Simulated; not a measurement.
EuI₂ in the fluorite structure

Method: PBEsol, scalar-relativistic; collinear spin; PAW, 420 eV, Γ-centred 8×8×8 mesh, 0.05 eV Gaussian smearing. The datasets are the program's generated set soft_2.

```
Eu I
1.0
     0.00000    3.89791    3.89791
     3.89791    0.00000    3.89791
     3.89791    3.89791    0.00000
Eu I
1 2
Direct
  0.00000 0.00000 0.00000
  0.25000 0.25000 0.25000
  0.75000 0.75000 0.75000
```

This is a trial structure; measured cells of the compound in the Crystallography Open Database are in space groups P21/c, Pnma.

Magnetic state: ferromagnetic, site spin moments Eu 6.93 μB.

The cell is relaxed to zero pressure at this level.

Path: Γ–X–U | K–Γ–L–W–X, with Γ = (0.000, 0.000, 0.000), X = (0.500, 0.000, 0.500), U = (0.625, 0.250, 0.625), K = (0.375, 0.375, 0.750), L = (0.500, 0.500, 0.500), W = (0.500, 0.250, 0.750) in reciprocal vectors of the calculation's cell.

**Question.** Is it a metal or an insulator, and if it has a gap, where are the band edges on this path?

**Answer.** An insulator with a gap of 0.52 eV on the path, the valence band topping at X and the conduction band bottoming at X; the smallest direct gap is 0.52 eV.

Levels between -5 and 3 eV from the Fermi level at the path's named points:
| point | spin | below E_F (eV) | above E_F (eV) |
| --- | --- | --- | --- |
| Γ | up | -2.89 -2.89 -2.89 -0.42 -0.42 -0.42 -0.40 -0.34 -0.34 -0.34 | 0.87 0.87 1.04 |
| Γ | down | -2.83 -2.83 -2.83 | 1.34 1.41 1.41 |
| X | up | -4.98 -4.98 -2.92 -2.92 -2.34 -0.48 -0.45 -0.45 -0.42 -0.40 -0.40 -0.26 | 0.26 1.94 2.00 2.69 2.69 |
| X | down | -4.90 -4.90 -2.86 -2.86 -2.27 | 0.68 2.67 2.79 |
| U and K | up | -4.99 -4.78 -3.37 -3.15 -2.50 -0.45 -0.45 -0.44 -0.43 -0.43 -0.40 -0.29 | 0.90 1.84 2.02 2.37 2.87 |
| U and K | down | -4.91 -4.70 -3.31 -3.09 -2.44 | 1.33 2.59 2.63 |
| L | up | -4.51 -4.44 -4.44 -4.17 -3.93 -3.93 -0.47 -0.44 -0.44 -0.42 -0.38 -0.38 -0.37 | 1.37 1.37 2.14 |
| L | down | -4.41 -4.38 -4.38 -4.11 -3.86 -3.86 | 2.04 2.04 2.90 |
| W | up | -4.09 -4.09 -2.81 -2.48 -0.45 -0.44 -0.44 -0.43 -0.42 -0.42 -0.28 | 1.36 1.40 2.10 2.10 2.87 |
| W | down | -4.02 -4.02 -2.74 -2.43 | 1.84 1.96 2.73 2.73 |

Formal charges Eu²⁺, I⁻ leave Eu²⁺ with an open 4f⁷ shell. A part-filled shell gives a gap only if something splits it: here on each such atom exchange fills one spin channel and leaves the other empty, so the half-filled shell acts almost as a closed one, and the gap is 0.52 eV.

Within 0.6 eV of the edges the projected states are 99 % Eu 4f at the top of the valence band and 70 % Eu 5d at the bottom of the conduction band. The gap runs from the occupied 4f levels to the empty 5d band of the same element.

Semilocal functionals without a U place occupied f levels too high and empty ones too low, so gaps that touch them come out too small. Spin–orbit coupling, which matters for such heavy elements, is left out. The run wasn't fully tested for a lower electronic state. Site moments are of spin, integrated over atomic spheres. No antiparallel order was tried.

Timing: the run behind this (3 atoms in its input, 3 SCF iterations) needed 12 s of wall time on 4 threads (processor not recorded). The program was a development build.
